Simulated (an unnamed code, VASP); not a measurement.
Two plane-wave programs on TiO

File POSCAR:

```
TiO
1.0
    3.0093900000      0.0000000000      0.0000000000
    0.0000000000      3.0093900000      0.0000000000
    0.0000000000      0.0000000000      3.6804200000
Ti O
1 1
Direct
    0.0000000000      0.0000000000      0.0000000000
    0.0000000000      0.0000000000      0.5000000000
```

INCAR.step1

```
SYSTEM = TiO
PREC = Accurate
ENCUT = 520
EDIFF = 1E-5
ISMEAR = -1
SIGMA = 0.05
LREAL = .False.
LASPH = .True.
NELM = 100
ALGO = Normal
ISIF = 2
LWAVE = .True.
LCHARG = .False.
NBANDS = 16
GGA = PE
```

The input INCAR.step2:

```
SYSTEM = TiO
PREC = Accurate
ENCUT = 520
EDIFF = 1E-7
ISMEAR = -1
SIGMA = 0.05
LREAL = .False.
LASPH = .True.
NELM = 100
ALGO = Normal
ISIF = 2
LWAVE = .False.
LCHARG = .False.
GGA = PE
LHFCALC = .True.
HFSCREEN = 0.2
AEXX = 0.4
PRECFOCK = Fast
NBANDS = 16
ISTART = 1
```

The input KPOINTS:

```
Automatic mesh
0
Gamma
  5 5 4
  0 0 0
```

File input.yaml:

```yaml
crystal:
  lattice:
    - [3.00939, 0.0, 0.0]
    - [0.0, 3.00939, 0.0]
    - [0.0, 0.0, 3.68042]
  atoms:
    - { symbol: Ti, position: [0.0, 0.0, 0.0] }
    - { symbol: O, position: [0.0, 0.0, 0.5] }
hamiltonian:
  xc: { exchange: pbe, correlation: pbe, exx: { coeff: 0.4, omega: 0.2 } }
  pseudopotentials: { kind: paw }
kpoints:
  mp_grid: { grid: [5, 5, 4] }
scf:
  occupations: { method: fermi_dirac, width: 0.05 }
output:
  forces: true
  stress: true
  eigenvalues: true
```

The cell was built by a generator and needn't be a form met in nature.

Alike in both runs: task single point; functional HSE(alpha, omega); k mesh 5 × 5 × 4; occupations fermi-dirac, width 0.05 eV; no spin polarisation.

|  | VASP | unnamed code |
| --- | --- | --- |
| version | VASP 6.6.1 | unnamed code |
| potentials or method | VASP PAW PBE potentials, release 64 (Ti_sv, O) | unnamed-code PAW |
| plane-wave cutoff (eV) | 520 | 420 |
| valence electrons in the cell | 18 | 18 |

The unnamed code gave:

* gap on the k mesh at the Fermi level (eV): 0.70
* least direct gap on the mesh (eV): 1.32
* pressure (GPa): -6.2
* largest component of the traceless stress (GPa): 11.81

Problem. Estimate VASP's values.

Solution. gap on the k mesh at the Fermi level (eV): 0.69; least direct gap on the mesh (eV): 1.32; pressure (GPa): -6.1; largest component of the traceless stress (GPa): 11.05.

Caveats: the k mesh is coarse (spacing up to 0.43 Å⁻¹), so the values aren't converged, least of all with exact exchange; the PAW data sets were made with another functional, which shifts forces and pressure a little (VASP); an odd mesh through Γ misses points on the zone boundary, where band edges often lie (VASP); odd divisions of the mesh miss points on the zone boundary, where band edges often lie, so the gap on the mesh can be too wide (unnamed code); the PAW data sets come from PBE, with cores solved anew for the run's functional, which leaves a small shift of forces and pressure (unnamed code); the thresholds are loose for stress (unnamed code).

Cost of the runs:

- unnamed code: 26 s of wall time on 1 thread of an Intel Xeon at 2.3 GHz, started by `dft run input.yaml --threads 1 --pin off --max-ram 3584MiB --backend cpu --events-out ev --progress --plain --runs-dir out`.

Each run was timed once on a host shared with other jobs, which can slow it. A time includes anything else that the run computed. The unnamed code was a development build.
